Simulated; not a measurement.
# Sc on Pb(111): change of the work function

Wanted: Δφ(θ) for Sc/Pb(111), starting from the fcc site.

Program: an electronic-structure code. Level of theory: plane-wave DFT, PBE, built-in PAW. Results are calculated unless marked as measured.

## Step 1: Set-up

The cell holds 4 atoms: 4 Pb. Its edges and angles: a = 3.500 Å, b = 3.500 Å, c = 26.574 Å, α = 90.0°, β = 90.0°, γ = 60.0°. Vacuum lies along c.

Structure file:

```cif
data_structure
_symmetry_space_group_name_H-M 'P 1'
_symmetry_Int_Tables_number 1
_cell_length_a 3.5002
_cell_length_b 3.5002
_cell_length_c 26.5737
_cell_angle_alpha 90.000
_cell_angle_beta 90.000
_cell_angle_gamma 60.000
_cell_volume 281.94
loop_
_atom_site_label
_atom_site_type_symbol
_atom_site_fract_x
_atom_site_fract_y
_atom_site_fract_z
_atom_site_occupancy
Pb1 Pb 0.00000 0.00000 0.33868 1
Pb2 Pb 0.33333 0.33333 0.44623 1
Pb3 Pb 0.66667 0.66667 0.55377 1
Pb4 Pb 0.00000 0.00000 0.66132 1
```

## Step 2: The clean slab

The bare slab comes first, as the zero from which every change is counted. The two lowest layers are held at bulk places and the upper ones relax. The dipole correction removes the false field that a one-sided slab makes across the periodic vacuum, so each face gets a flat vacuum level of its own.

The input, input.yaml:

```yaml
crystal:
  lattice:
    - [3.5001785669, 0.0, 0.0]
    - [1.7500892834, 3.0312435567, 0.0]
    - [0.0, 0.0, 26.5736514975]
  atoms:
    - { symbol: Pb, position: [0.0, 0.0, 0.3386813438] }
    - { symbol: Pb, position: [0.3333333333, 0.3333333333, 0.4462271146] }
    - { symbol: Pb, position: [0.6666666667, 0.6666666667, 0.5537728854] }
    - { symbol: Pb, position: [0.0, 0.0, 0.6613186562] }
kpoints:
  mp_grid: { grid: [10, 10, 1] }
hamiltonian:
  xc: pbe
scf:
  occupations: { method: fermi_dirac, width: 0.1 }
  convergence: { dr2_threshold: 1.0e-08 }
efield:
  axis: 3
  dipole_correction: true
  ramp_position: 0.97
  ramp_width: 0.06
relax:
  f_tol: 0.02
  max_steps: 60
  constraints: [{ sites: [0, 1] }]
output:
  write_potential: true
  write_density: true
  volumetric_format: npy
```

Run with:

```console
dft run input.yaml --threads 4 --pin off --max-ram 12288MiB --backend cpu --events-out ev --progress --plain --runs-dir out
```

Numbers of over 12 decimals in the logs are rounded to 6 here.

Log:

```text
Engine: dft, aarch64-unknown-linux-gnu
Pseudopotentials: kind: paw
Pseudopotential: Pb, paw, valence charge 14, recommended cutoff 420 eV (normal), Pb.paw
Functional definition: PBE
  parameter kappa = 0.804
  parameter beta = 0.066725
  exchange = pbe_x(kappa = kappa, mu = beta*pi^2/3)
  correlation = pbe_c(beta = beta)
Crystal: 4 atoms, lattice volume = 281.944 Å³
Basis set: ecut = 420 eV, 5471 PW (Γ), exchange–correlation on 48×48×360 points (8 copies of the dense FFT grid, shifted against one another)
Bands: 34, of which v1, the nominal top of the filled ones, is band 28 counted from 1 (27 counted from 0)
Symmetry: 6 space group operations
k-points: 14 of 100 (time reversal used)
Non-local potential: Pb, projectors of the file, l = 0: 2, l = 1: 2, l = 2: 2, l = 3: 2
PAW form: soft (Blöchl's): semilocal exchange-correlation on the pseudo side does not see the compensation charge
PAW one-centre angular grid: Pb, 590 points (default); XC on 64 Gauss nodes
Initial density: superposition of atomic densities (neutral atoms: chi_scale 0, normalization atom), corrected by the library's trained network
Initial wavefunctions: pseudopotential atomic-orbital guess
Functional: x = pbe(κ = 0.804, μ = 0.219515), c = pbe(β = 0.066725)
SCF iter   1: F=—  HF=-47625.331061 eV  |F-HF|=—  |Δ(HF+E_count)|=         —  Δρ=8.70e-4  dr2=1.64e-2  ethr=1.77e-3  p=0.000 e·Å  D=7.27e-14 V/Å  ΔV_dip=-0.00 eV  dr2_dipole=1.42e-8  V_vac-E_F(+/−)=3.69/3.69 eV  ⟨swp⟩=8.6  Hψ=2271  notcnv=0
efield: sawtooth ramp at fractional position 0.9700 (set: `efield.ramp_position`, or a place that a band, a saddle search or an elastic batch's reference lends), width 0.0600; the density the first Hamiltonian is built on has a dipole p = 0.000 e·Å; the dipole correction subtracts the counter field D = 7.27e-14 V/Å, which shifts the + side's vacuum level by -0.00 eV against the − side's; the planar-averaged density in the ramp window peaks in size at 1.4e-5 e/Å³
preconditioner: auto → LDOS  [metal: Δε(μ)=0.119 eV  Ē_g=15.837 eV  σ=0.100 eV  W_gap=0.29  n_scr=22 (ndim 8)  ℏωp=16.5 eV  f_vac=0.523  D(μ)=2.04/eV (n_scr^D=8)  β→1.0]
SCF iter   2: F=—  HF=-47625.332287 eV  |F-HF|=—  |Δ(HF+E_count)|=   1.23e-3  Δρ=6.22e-4  dr2=3.26e-3  ethr=2.93e-5  p=0.000 e·Å  D=2.41e-5 V/Å  ΔV_dip=-0.00 eV  dr2_dipole=1.57e-8  V_vac-E_F(+/−)=3.71/3.71 eV  ⟨swp⟩=2.4  Hψ=1031  notcnv=0  defer=2
SCF iter   3: F=—  HF=-47625.331963 eV  |F-HF|=—  |Δ(HF+E_count)|=   3.24e-4  Δρ=3.15e-4  dr2=1.03e-3  ethr=5.82e-6  p=0.000 e·Å  D=4.07e-6 V/Å  ΔV_dip=-0.00 eV  dr2_dipole=1.54e-10  V_vac-E_F(+/−)=3.73/3.73 eV  ⟨swp⟩=2.0  Hψ=881  notcnv=0  defer=2
SCF iter   4: F=—  HF=-47625.331832 eV  |F-HF|=—  |Δ(HF+E_count)|=   1.31e-4  Δρ=9.47e-5  dr2=9.45e-5  ethr=1.84e-6  p=-0.000 e·Å  D=-1.24e-6 V/Å  ΔV_dip=0.00 eV  dr2_dipole=4.55e-11  V_vac-E_F(+/−)=3.73/3.73 eV  ⟨swp⟩=2.5  Hψ=868  notcnv=0  defer=2
SCF iter   5: F=—  HF=-47625.331809 eV  |F-HF|=—  |Δ(HF+E_count)|=   2.28e-5  Δρ=2.05e-5  dr2=3.50e-6  ethr=1.69e-7  p=-0.000 e·Å  D=-6.22e-7 V/Å  ΔV_dip=0.00 eV  dr2_dipole=4.54e-12  V_vac-E_F(+/−)=3.73/3.73 eV  ⟨swp⟩=2.6  Hψ=882  notcnv=0  defer=2
SCF iter   6: F=—  HF=-47625.331849 eV  |F-HF|=—  |Δ(HF+E_count)|=   3.98e-5  Δρ=3.00e-6  dr2=6.08e-8  ethr=6.25e-9  p=-0.000 e·Å  D=-2.85e-7 V/Å  ΔV_dip=0.00 eV  dr2_dipole=2.04e-13  V_vac-E_F(+/−)=3.73/3.73 eV  ⟨swp⟩=2.5  Hψ=900  notcnv=0  defer=2
SCF iter   7: F=-47625.331849 eV  HF=-47625.331849 eV  |F-HF|=3.24e-9  |Δ(HF+E_count)|=   1.63e-8  Δρ=1.16e-6  dr2=8.88e-9  ethr=1.79e-11  p=-0.000 e·Å  D=-2.10e-8 V/Å  ΔV_dip=0.00 eV  dr2_dipole=3.24e-13  V_vac-E_F(+/−)=3.73/3.73 eV  ⟨swp⟩=9.6  Hψ=3433  notcnv=0
SCF 1 converged in 7 iterations: F = -47625.331849 eV  dr2 = 8.88e-9
  greatest PAW one-centre occupation: 0.978 electrons in one spin orbital (limit 2), on the Pb atom at site 0 (counted from 0), in its partial waves of l = 2
relax step   1: F+E_penalty+E_count = -47625.33184911 eV  Δ(F+E_penalty+E_count) = +0.000e0 eV  max|allowed force component| = 2.121e-1 eV/Å  Δτ_max = 0.0000 Å  (7 SCF iters, accepted)
Initial density: handed on by an earlier stage of this run
Initial wavefunctions: those handed on with the density
iter 1 solved again at ethr=2.50e-5 eV; its pass at ethr=3.10e-3 eV (dr2=1.40e-2 eV) is discarded
SCF iter   1: F=—  HF=-47625.345133 eV  |F-HF|=—  |Δ(HF+E_count)|=         —  Δρ=1.02e-3  dr2=1.46e-2  ethr=2.50e-5  p=-0.000 e·Å  D=-2.10e-8 V/Å  ΔV_dip=0.00 eV  dr2_dipole=3.12e-3  V_vac-E_F(+/−)=3.74/3.74 eV  ⟨swp⟩=2.0  Hψ=1967  notcnv=0  defer=2
efield: sawtooth ramp at fractional position 0.9700 (set: `efield.ramp_position`, or a place that a band, a saddle search or an elastic batch's reference lends), width 0.0600; the density the first Hamiltonian is built on has a dipole p = -0.000 e·Å; the dipole correction subtracts the counter field D = -2.10e-8 V/Å, which shifts the + side's vacuum level by +0.00 eV against the − side's; the planar-averaged density in the ramp window peaks in size at 1.5e-7 e/Å³
preconditioner: auto → LDOS  [metal: Δε(μ)=0.103 eV  Ē_g=15.822 eV  σ=0.100 eV  W_gap=0.25  n_scr=22 (ndim 8)  ℏωp=16.5 eV  f_vac=0.520  D(μ)=2.01/eV (n_scr^D=8)  β→1.0]
SCF iter   2: F=—  HF=-47625.344271 eV  |F-HF|=—  |Δ(HF+E_count)|=   8.62e-4  Δρ=3.24e-4  dr2=6.60e-4  ethr=2.50e-5  p=-0.002 e·Å  D=-1.22e-3 V/Å  ΔV_dip=0.03 eV  dr2_dipole=3.41e-6  V_vac-E_F(+/−)=3.78/3.75 eV  ⟨swp⟩=1.7  Hψ=500  notcnv=0  defer=2
SCF iter   3: F=—  HF=-47625.344238 eV  |F-HF|=—  |Δ(HF+E_count)|=   3.35e-5  Δρ=2.00e-4  dr2=2.55e-4  ethr=1.18e-6  p=-0.000 e·Å  D=-1.01e-4 V/Å  ΔV_dip=0.00 eV  dr2_dipole=1.45e-7  V_vac-E_F(+/−)=3.74/3.74 eV  ⟨swp⟩=2.0  Hψ=884  notcnv=0  defer=2
SCF iter   4: F=—  HF=-47625.344196 eV  |F-HF|=—  |Δ(HF+E_count)|=   4.19e-5  Δρ=4.18e-5  dr2=9.73e-6  ethr=4.55e-7  p=-0.000 e·Å  D=-1.35e-4 V/Å  ΔV_dip=0.00 eV  dr2_dipole=3.46e-7  V_vac-E_F(+/−)=3.74/3.74 eV  ⟨swp⟩=2.9  Hψ=865  notcnv=0  defer=2
SCF iter   5: F=—  HF=-47625.344205 eV  |F-HF|=—  |Δ(HF+E_count)|=   9.77e-6  Δρ=1.18e-5  dr2=1.44e-6  ethr=1.74e-8  p=-0.000 e·Å  D=-1.40e-4 V/Å  ΔV_dip=0.00 eV  dr2_dipole=3.16e-7  V_vac-E_F(+/−)=3.74/3.74 eV  ⟨swp⟩=2.4  Hψ=876  notcnv=0  defer=2
SCF iter   6: F=—  HF=-47625.344206 eV  |F-HF|=—  |Δ(HF+E_count)|=   4.80e-8  Δρ=2.47e-6  dr2=2.53e-8  ethr=2.57e-9  p=-0.000 e·Å  D=-1.50e-4 V/Å  ΔV_dip=0.00 eV  dr2_dipole=4.85e-9  V_vac-E_F(+/−)=3.74/3.74 eV  ⟨swp⟩=2.8  Hψ=881  notcnv=0  defer=2
SCF iter   7: F=-47625.344206 eV  HF=-47625.344206 eV  |F-HF|=1.17e-9  |Δ(HF+E_count)|=   2.26e-8  Δρ=7.53e-7  dr2=1.84e-9  ethr=1.79e-11  p=-0.000 e·Å  D=-1.47e-4 V/Å  ΔV_dip=0.00 eV  dr2_dipole=4.14e-11  V_vac-E_F(+/−)=3.74/3.74 eV  ⟨swp⟩=9.2  Hψ=3222  notcnv=0
SCF 2 converged in 7 iterations: F = -47625.344206 eV  dr2 = 1.84e-9
relax step   2: F+E_penalty+E_count = -47625.34420552 eV  Δ(F+E_penalty+E_count) = -1.236e-2 eV  max|allowed force component| = 4.831e-2 eV/Å  Δτ_max = 0.1179 Å  (7 SCF iters, accepted)
SCF iter   1: F=—  HF=-47625.344908 eV  |F-HF|=—  |Δ(HF+E_count)|=         —  Δρ=2.70e-4  dr2=1.17e-3  ethr=1.70e-5  p=-0.000 e·Å  D=-1.47e-4 V/Å  ΔV_dip=0.00 eV  dr2_dipole=2.49e-4  V_vac-E_F(+/−)=3.75/3.74 eV  ⟨swp⟩=4.1  Hψ=1311  notcnv=0  defer=6
efield: sawtooth ramp at fractional position 0.9700 (set: `efield.ramp_position`, or a place that a band, a saddle search or an elastic batch's reference lends), width 0.0600; the density the first Hamiltonian is built on has a dipole p = -0.000 e·Å; the dipole correction subtracts the counter field D = -1.47e-4 V/Å, which shifts the + side's vacuum level by +0.00 eV against the − side's; the planar-averaged density in the ramp window peaks in size at 2.6e-7 e/Å³
preconditioner: auto → LDOS  [metal: Δε(μ)=0.098 eV  Ē_g=15.823 eV  σ=0.100 eV  W_gap=0.23  n_scr=22 (ndim 8)  ℏωp=16.5 eV  f_vac=0.520  D(μ)=2.02/eV (n_scr^D=8)  β→1.0]
SCF iter   2: F=—  HF=-47625.344825 eV  |F-HF|=—  |Δ(HF+E_count)|=   8.32e-5  Δρ=8.11e-5  dr2=6.01e-5  ethr=2.09e-6  p=-0.001 e·Å  D=-4.39e-4 V/Å  ΔV_dip=0.01 eV  dr2_dipole=4.56e-6  V_vac-E_F(+/−)=3.76/3.75 eV  ⟨swp⟩=1.1  Hψ=589  notcnv=0  defer=6
SCF iter   3: F=—  HF=-47625.344812 eV  |F-HF|=—  |Δ(HF+E_count)|=   1.27e-5  Δρ=5.07e-5  dr2=1.84e-5  ethr=1.07e-7  p=-0.000 e·Å  D=-2.84e-4 V/Å  ΔV_dip=0.01 eV  dr2_dipole=5.71e-7  V_vac-E_F(+/−)=3.75/3.74 eV  ⟨swp⟩=2.1  Hψ=867  notcnv=0  defer=6
SCF iter   4: F=—  HF=-47625.344812 eV  |F-HF|=—  |Δ(HF+E_count)|=   6.62e-7  Δρ=9.05e-6  dr2=4.56e-7  ethr=3.29e-8  p=-0.000 e·Å  D=-2.68e-4 V/Å  ΔV_dip=0.01 eV  dr2_dipole=4.60e-9  V_vac-E_F(+/−)=3.75/3.74 eV  ⟨swp⟩=2.9  Hψ=901  notcnv=0  defer=6
SCF iter   5: F=—  HF=-47625.344845 eV  |F-HF|=—  |Δ(HF+E_count)|=   3.36e-5  Δρ=2.92e-6  dr2=1.04e-7  ethr=8.14e-10  p=-0.000 e·Å  D=-2.61e-4 V/Å  ΔV_dip=0.01 eV  dr2_dipole=2.91e-9  V_vac-E_F(+/−)=3.75/3.74 eV  ⟨swp⟩=2.4  Hψ=844  notcnv=0  defer=6
SCF iter   6: F=-47625.344845 eV  HF=-47625.344845 eV  |F-HF|=4.99e-9  |Δ(HF+E_count)|=   1.06e-8  Δρ=7.91e-7  dr2=5.77e-9  ethr=1.79e-11  p=-0.000 e·Å  D=-2.62e-4 V/Å  ΔV_dip=0.01 eV  dr2_dipole=2.52e-9  V_vac-E_F(+/−)=3.75/3.74 eV  ⟨swp⟩=7.5  Hψ=3446  notcnv=0
SCF 3 converged in 6 iterations: F = -47625.344845 eV  dr2 = 5.77e-9
relax step   3: F+E_penalty+E_count = -47625.34484536 eV  Δ(F+E_penalty+E_count) = -6.398e-4 eV  max|allowed force component| = 2.338e-3 eV/Å  Δτ_max = 0.0337 Å  (6 SCF iters, accepted)
NSCF: frozen V_eff on 14 k-points
the band table was solved once a step of the walk had ended and its energy, with any forces and stress, was formed, with the checks that follow a solve (2393 applications of the Hamiltonian). They found nothing against the state; the energy, forces and stress were not computed again (output.eigenvalues in the input reference)
SCF converged after 6 iterations
Free energy (F): -47625.344845 eV
Harris-Foulkes:  -47625.344845 eV  (|F-HF|=4.99e-9)
Internal energy: -47625.277923 eV  (E = F + TS)
E sigma→0 (E₀):  -47625.311384 eV
Entropy (-TS):   -0.066922 eV (-16.731 meV/atom)
Fermi energy:    2.587128 eV
Dipole field:    D = -0.000205 V/Å  (p = -0.000320 e·Å, saw-weighted, corrected)
Work function:   Φ+ = 3.7480 eV   Φ− = 3.7425 eV
Levels:          The Fermi level and band energies are counted from a zero that moves with the ramp; work functions are not
--- Per-component energies (eV) ---
  E_band       = -612.771676
  E_kinetic    = 1153.761525
  E_local      = -42978.286906  (includes V_loc(G=0)·N_el)
  E_nonlocal   = 1398.045628
  E_hartree    = 20840.284920
  E_xc         = -881.871544
  E_vxc        = -528.228469  (∫ρ·V_xc dr)
  E_paw        = -41622.020397  (= ΣΔE_a)
  E_vpaw       = -1338.634688  (= ΣTr[D̂ρ^β])
  E_aug_tail   = 0.000190  (compensation charges beyond the density's cutoff)
  E_efield     = 0.000000  (sawtooth field / dipole correction)
  E_vefield    = 0.000747  (∫n·V_field dr)
  E_ewald      = 14464.808660
  E_smearing   = -0.066922  (= −TS)
  E_closure    = -0.000000  (closes the sum)
  Σ components = -47625.344845   (vs F -47625.344845, Δ=0.00e0)
--- Forces (eV/Å), atoms counted from 1 ---
  atom   1  Pb     0.00000000     0.00000000     0.05936292
  atom   2  Pb    -0.00000000    -0.00000000    -0.05972112
  atom   3  Pb     0.00000000     0.00000000    -0.00197815
  atom   4  Pb    -0.00000000    -0.00000000     0.00233790
  max |Σ_I F_I| component: 1.55e-6 eV/Å
--- Band table (eV; the first three rows and the last of 14) ---
  k-point 0: bands = [... 24 lower, -0.8127, 0.9855, 3.4973, 5.4484, 6.0932, 6.9429, 7.0331, 8.4707, ... 2 higher]
  k-point 1: bands = [... 24 lower, -0.6240, 1.1464, 3.6061, 5.5626, 6.2350, 6.7214, 6.9377, 7.1555, ... 2 higher]
  k-point 2: bands = [... 24 lower, -0.0786, 1.5782, 3.5012, 4.2729, 4.6354, 5.4527, 5.9466, 6.4260, ... 2 higher]
  k-point 13: bands = [... 24 lower, 0.2061, 0.2748, 0.7641, 1.1084, 1.1951, 1.8852, 2.5053, 2.8581, ... 2 higher]
--- Relaxed structure (3 steps of the walk, 3 accepted, 0 SCFs on fresh bases) ---
  F+E_penalty+E_count = -47625.34484536 eV   max|allowed force component| = 2.338e-3 eV/Å
  atoms:
    - { symbol: Pb, position: [0.0, 0.0, 0.3386813438] }
    - { symbol: Pb, position: [0.333333, 0.333333, 0.4462271146] }
    - { symbol: Pb, position: [0.666667, 0.666667, 0.559476] }
    - { symbol: Pb, position: [0, 0, 0.665402] }
```

Run time: 6.6 s. Hardware: 4 threads of Arm Neoverse V2, shared host; peak memory 0.58 GiB.

The steps of the relaxation:

```csv
step,energy less that of the first step (eV),largest force component (eV/Å)
1,0.0000,0.2121
2,-0.0124,0.0483
3,-0.0130,0.0023
```

Forces are held to the 6 operations that the run works with; a distortion that breaks them can't arise in this run.

The atoms that moved most (Å):

```csv
atom,dx,dy,dz,length
Pb3,0.000,0.000,0.152,0.152
Pb4,0.000,0.000,0.109,0.109
```

The relaxed structure:

```xyz
4
Lattice="3.5002 0.0000 0.0000 1.7501 3.0312 0.0000 0.0000 0.0000 26.5737" Properties=species:S:1:pos:R:3
Pb    0.0000    0.0000    9.0000
Pb    1.7501    1.0104   11.8579
Pb    3.5002    2.0208   14.8673
Pb    0.0000    0.0000   17.6822
```

Numbers from this step:

```yaml
energy_at_zero_smearing: -47625.3114 eV
work_function_upper_face: 3.748 eV
dipole_along_the_normal: -3.20e-4 e·Å
```

Running mean over 2.858 Å of the planar mean; the ramp of the sawtooth is left out. The electron's electrostatic potential energy less the Fermi level by z:

z (Å), electron's electrostatic potential energy less the Fermi level (eV) and a bar from the least value:
```
      3.5       3.74 ##############################
      4.0       3.74 ##############################
      4.5       3.74 ##############################
      5.0       3.73 ##############################
      5.5       3.70 ##############################
      6.0       3.59 #############################
      6.5       3.24 ############################
      7.0       1.92 ########################
      7.5      -0.57 ################
      8.0      -3.19 ########
      8.5      -4.90 ###
      9.0      -5.37 #
      9.5      -5.45 #
     10.0      -5.47 #
     10.5      -5.49 #
     11.0      -5.49 #
     11.5      -5.48 #
     12.0      -5.42 #
     12.5      -5.17 ##
     13.0      -4.76 ###
     13.5      -4.71 ###
     14.0      -4.95 ##
     14.5      -5.36 #
     15.0      -5.49 #
     15.5      -5.61 
     16.0      -5.71 
     16.5      -5.71 
     17.0      -5.60 
     17.5      -5.45 #
     18.0      -5.16 ##
     18.5      -3.98 #####
     19.0      -1.54 #############
     19.5       1.10 ######################
     20.0       2.93 ###########################
     20.5       3.51 #############################
     21.0       3.68 ##############################
     21.5       3.73 ##############################
     22.0       3.74 ##############################
     22.5       3.75 ##############################
     23.0       3.75 ##############################
```

The relaxation took 3 steps and lowered the energy by 0.013 eV; the largest force on the free atoms ends at 0.0023 eV/Å.

The work function of the upper face is 3.75 eV.

[end of part 1 of 6]

[Logs are printed without paths, hosts, clocks, repeated set-up lines and the standing remarks that a program may print on its own settings, such as how far it seeks lower states.]

[Hosts, paths, dates, database ids (printed as entryN), source tags and the programs' standing remarks are cut or masked in the printed files.]

[Maps of the electrostatic potential energy from the program leave out the sawtooth potential of an applied field or a dipole correction, so their vacuum need not be flat; planar profiles and work functions include it.]
